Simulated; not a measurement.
Theory: DFT PBE, scalar-relativistic, plane waves, PAW. All cells share a 420 eV cutoff and Γ-centred k meshes spaced at most about 0.3 Å⁻¹ (about 0.25 or finer for metals, 2π included). No spin polarisation.

Temperature and zero-point effects are left out.

Two forms of As2Se were relaxed alike.

A.

```
As Se
1.0
     3.78571    0.00000    0.00000
    -1.89286    3.27852    0.00000
     0.00000    0.00000   17.47344
As Se
6 3
Direct
  0.00000 0.00000 0.64217
  0.66667 0.33333 0.56685
  0.00000 0.00000 0.35783
  0.33333 0.66667 0.43315
  0.66667 0.33333 0.89890
  0.33333 0.66667 0.10110
  0.33333 0.66667 0.81468
  0.66667 0.33333 0.18532
  0.00000 0.00000 0.00000
```

B.

```
As Se
1.0
     3.45519   -1.88799    0.00000
     3.45519    1.88799    0.00000
    -0.90142    0.00000    5.08072
As Se
2 1
Direct
  0.63772 0.63772 0.86159
  0.36228 0.36228 0.13842
  0.00000 0.00000 0.50000
```

Task: Which is lower in energy, and by how much?

Result: A is lower, by 137 meV/atom. A has space group P-3m1 (No. 164), 24.1 Å³/atom and no gap on its mesh; B has space group C2/m (No. 12), 22.1 Å³/atom and no gap. Counting Se atoms around As (those within 1.25 times the shortest such distance or 1.15 times the sum of covalent radii, 1.27 where that leaves under three; a plus sign parts nearer from farther groups; the shortest distance is added where it exceeds 1.18 times the sum of covalent radii; a slash parts the counts of unlike sites), A has As 3 from 3.7 Å/3 from 4.9 Å/6 and B has As 2+1. A and B both hold As–As nets. In A, around As on its first site lie 3 As at 2.55 Å; around As on its second site lie 3 As at 2.55 Å; around Se on a site of symmetry 3m lie 3 As at 2.63 Å; 2 more sites not described. In B, As is surrounded by 3 As at 2.57–2.69 Å, 2 Se at 2.71 Å and 1 Se at 3.37 Å; around Se lie 4 As at 2.71 Å. Both come from invented guesses.

No dispersion correction is applied, so the spacing and binding between layers, chains or molecules are poorly described (P-3m1), and this can change margins and order among such cells. Cells relaxed within their symmetry can be saddle points.
